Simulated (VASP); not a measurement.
# Settings for GaP: equation of state

GaP, F-43m (no. 216), 2 atoms in the cell. LDA; PAW potentials Ga_d, P (LDA set). VASP 6.6.1.

Wanted: equilibrium volume within 0.05 %; bulk modulus within 0.4 %.

What the run is for: equation of state.

Caution: the series after EDIFF ran at its loose choice, so their scatter is partly unfinished convergence.

The series start from Plane-wave cutoff (eV): 370; k-point mesh: 7 × 7 × 7; Volumes: 5 from 0.92 to 1.08; Precision mode (PREC): Accurate; Electronic threshold (eV): 1e-6; Aspherical gradient terms in the spheres (LASPH): yes; Start of each volume: each volume from scratch. Each series keeps the choices made before it, and each single choice may use up half of a tolerance. Times cover all steps of a run.

## Plane-wave cutoff (eV)

| Plane-wave cutoff (eV) | Equilibrium volume (Å³/atom) | Bulk modulus (GPa) | Time (s) |
|---|---|---|---|
| 230 | 19.68 | 70.9 | 20 |
| 280 | 19.64 | 90.53 | 18 |
| 330 | 19.61 | 90.03 | 20 |
| 370 | 19.62 | 89.9 | 19 |
| 430 | 19.62 | 89.95 | 35 |
| 500 | 19.62 | 90.06 | 40 |
| 600 (reference) | 19.62 | 90.01 | 51 |

Chosen: 330, the loosest value from which every tighter one stays within half of the tolerance.

## k-point mesh

| k-point mesh | Equilibrium volume (Å³/atom) | Bulk modulus (GPa) |
|---|---|---|
| 2 × 2 × 2 | 21.18 | 80.61 |
| 3 × 3 × 3 | 19.97 | 88.49 |
| 4 × 4 × 4 | 19.71 | 90.02 |
| 5 × 5 × 5 | 19.64 | 90.31 |
| 6 × 6 × 6 | 19.62 | 90.12 |
| 7 × 7 × 7 | 19.61 | 90.03 |
| 9 × 9 × 9 | 19.61 | 89.91 |
| 11 × 11 × 11 (reference) | 19.61 | 89.8 |

Chosen: 9 × 9 × 9.

## Volumes

| Volumes | Equilibrium volume (Å³/atom) | Bulk modulus (GPa) | Time (s) |
|---|---|---|---|
| 5 from 0.88 to 1.12 | 19.61 | 89.74 | 26 |
| 5 from 0.92 to 1.08 | 19.61 | 89.91 | 28 |
| 7 from 0.91 to 1.09 (reference) | 19.61 | 89.85 | 38 |

Chosen: 5 from 0.88 to 1.12.

## Precision mode (PREC)

| Precision mode (PREC) | Equilibrium volume (Å³/atom) | Bulk modulus (GPa) | Time (s) |
|---|---|---|---|
| SingleN | 19.58 | 82.9 | 22 |
| Normal | 19.61 | 89.57 | 24 |
| Accurate (reference) | 19.61 | 89.74 | 26 |

Chosen: Normal.

## Electronic threshold (eV)

| Electronic threshold (eV) | Equilibrium volume (Å³/atom) | Bulk modulus (GPa) | Time (s) |
|---|---|---|---|
| 0.001 | 19.61 | 89.57 | 17 |
| 0.0001 | 19.61 | 89.57 | 19 |
| 1e-5 | 19.61 | 89.57 | 24 |
| 1e-6 | 19.61 | 89.57 | 24 |
| 1e-7 (reference) | 19.61 | 89.57 | 28 |

Chosen: 0.001.

## Aspherical gradient terms in the spheres (LASPH)

| Aspherical gradient terms in the spheres (LASPH) | Equilibrium volume (Å³/atom) | Bulk modulus (GPa) | Time (s) |
|---|---|---|---|
| no | 19.61 | 89.57 | 18 |
| yes (reference) | 19.61 | 89.57 | 17 |

Chosen: no.

## Start of each volume

| Start of each volume | Equilibrium volume (Å³/atom) | Bulk modulus (GPa) | Time (s) |
|---|---|---|---|
| each volume from scratch | 19.61 | 89.57 | 18 |
| orbitals of the volume before (WAVECAR) | 19.61 | 89.56 | 14 |

Chosen: orbitals of the volume before (WAVECAR); it saves 3.9 s of 18.

## All choices together

| Input | Equilibrium volume (Å³/atom) | Bulk modulus (GPa) |
|---|---|---|
| the program's defaults (naive) | 19.73 | 88.95 |
| chosen settings | 19.61 | 89.56 |
| reference settings throughout | 19.62 | 89.8 |

The tolerance is met.

## The input

INCAR:
```
SYSTEM = GaP
GGA      = CA             ! functional
ISMEAR   = 0              ! smearing method
SIGMA    = 0.03           ! smearing width, eV
LWAVE    = .TRUE.         ! write WAVECAR
LCHARG   = .FALSE.        ! write CHGCAR
ISIF     = 2              ! what is computed and relaxed
NSW      = 0              ! ionic steps
PREC     = Normal         ! precision mode
LASPH    = .FALSE.        ! aspherical terms in the spheres
LREAL    = .FALSE.        ! projectors in reciprocal space
ALGO     = Normal         ! electronic algorithm
EDIFF    = 0.001          ! SCF threshold, eV
NELM     = 120            ! most SCF steps
GGA_COMPAT= .FALSE.      
ENCUT    = 330            ! plane-wave cutoff, eV
EFERMI   = MIDGAP        
```

KPOINTS:
```
Automatic mesh
0
Gamma
  9 9 9
  0 0 0
```

POSCAR.step1:
```
GaP
1.0
    0.0000000000      2.6115633931      2.6115633931
    2.6115633931      0.0000000000      2.6115633931
    2.6115633931      2.6115633931      0.0000000000
Ga P
1 1
Direct
    0.0000000000      0.0000000000      0.0000000000
    0.7500000000      0.7500000000      0.7500000000
```

POSCAR.step2:
```
GaP
1.0
    0.0000000000      2.6696170428      2.6696170428
    2.6696170428      0.0000000000      2.6696170428
    2.6696170428      2.6696170428      0.0000000000
Ga P
1 1
Direct
    0.0000000000      0.0000000000      0.0000000000
    0.7500000000      0.7500000000      0.7500000000
```

POSCAR.step3:
```
GaP
1.0
    0.0000000000      2.7252500000      2.7252500000
    2.7252500000      0.0000000000      2.7252500000
    2.7252500000      2.7252500000      0.0000000000
Ga P
1 1
Direct
    0.0000000000      0.0000000000      0.0000000000
    0.7500000000      0.7500000000      0.7500000000
```

POSCAR.step4:
```
GaP
1.0
    0.0000000000      2.7786998443      2.7786998443
    2.7786998443      0.0000000000      2.7786998443
    2.7786998443      2.7786998443      0.0000000000
Ga P
1 1
Direct
    0.0000000000      0.0000000000      0.0000000000
    0.7500000000      0.7500000000      0.7500000000
```

POSCAR.step5:
```
GaP
1.0
    0.0000000000      2.8301689102      2.8301689102
    2.8301689102      0.0000000000      2.8301689102
    2.8301689102      2.8301689102      0.0000000000
Ga P
1 1
Direct
    0.0000000000      0.0000000000      0.0000000000
    0.7500000000      0.7500000000      0.7500000000
```

Commands (each step's output is kept before the next begins):
```
cat potpaw_LDA.64/Ga_d/POTCAR potpaw_LDA.64/P/POTCAR > POTCAR
cp POSCAR.step1 POSCAR
mpirun -np 1 vasp_std > vasp.out
cp POSCAR.step2 POSCAR
mpirun -np 1 vasp_std > vasp.out
cp POSCAR.step3 POSCAR
mpirun -np 1 vasp_std > vasp.out
cp POSCAR.step4 POSCAR
mpirun -np 1 vasp_std > vasp.out
cp POSCAR.step5 POSCAR
mpirun -np 1 vasp_std > vasp.out
```

The chosen input took VASP 6.6.1 14 s on 1 core (Intel Xeon Platinum 8488C (Sapphire Rapids)), a shared host.

## An input that fails: cutoff far too low, on coarse grids (PREC = Low)

The electronic steps end as usual, but the curve of energy over volume can't be fitted.

Changes against the starting input:
```
(all steps)
- PREC = Accurate
- NELM = 120
- ENCUT = 370
+ PREC = Low
+ NELM = 71
+ ENCUT = 170
```
